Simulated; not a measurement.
Here is an unrelaxed guess for Zr₃F₂.

Space group P6/mmm (No. 191). a = 4.807 Å, b = 4.807 Å, c = 4.068 Å, α = 90.00°, β = 90.00°, γ = 120.00°
```tsv
atom	site	symmetry	x	y	z
Zr	3f	mmm	0.5000	0.0000	0.0000
F	1b	6/mmm	0.0000	0.0000	0.5000
F	1a	6/mmm	0.0000	0.0000	0.0000
```

All numbers below come from DFT PBE, scalar-relativistic, plane waves, PAW. Cutoff 420 eV; k points 6×6×4 on the computed 5-atom cell (Γ-centred); Gaussian smearing, width 0.10 eV; no spin polarisation.

Energies over the elements count from the elements' standard structures at the same level (F₂ as a molecule), with no fitted energy shifts.

Problem. Estimate its pressure, forces and energy as it stands.

Solution. The pressure is 33.9 GPa (the mean over three directions, positive in compression), the largest force is 0.00 eV/Å (symmetry fixes the atoms), and the energy is +0.74 eV/atom against the elements. The shortest distance is 2.03 Å.

Problem. Is it a good guess?

Solution. A rough one: relaxing gains about 0.54 eV/atom (the start's value is from the coarse mesh, so the gain is rough) in 13 ionic steps and ends at +0.20 eV/atom on the finer mesh. The symmetry stays P6/mmm (No. 191). The volume per atom grows by 36.0 %, from 16.3 to 22.1 Å³. The shortest distance goes from 2.03 Å (F–F) to 2.16 Å (F–F). Conventional cell: a = 5.439 Å, c = 4.320 Å. Zr has 2 F at 2.72 Å and 4 Zr at 2.72 Å; F on its first site has 2 F at 2.16 Å (long contacts); F on its second site has 2 F at 2.16 Å and 6 Zr at 2.72 Å.

The last run used a 12×12×10 mesh (in the run's order of axes) for its 5-atom cell and Gaussian smearing of 0.10 eV. The cell is a metal run without spin; a magnetic state may lie lower. The relaxation can't lower the symmetry of the start, and the grade says only how near the guess is to its own end. A structure relaxed within its symmetry needn't be a true minimum. Another cell of Zr3F2 relaxed alike, in R32, lies 1.21 eV/atom lower, so this cell isn't the stable form at this level.

Wall times with 5 atoms in the input, where recorded: PBE single point (2 runs), 5.9 to 28 s each; PBE cell relaxation (3 runs), 57 s to 4.3 min each. They ran on one thread of Intel Xeon Platinum 8259CL (Skylake/Cascade Lake). Launch command: `dft run input.yaml --threads 1 --pin off --max-ram 2560MiB --backend cpu --events-out ev --progress --plain --runs-dir out`. The times give a sense of scale, and aren't a controlled comparison. The hosts were shared, and the program was a development build.
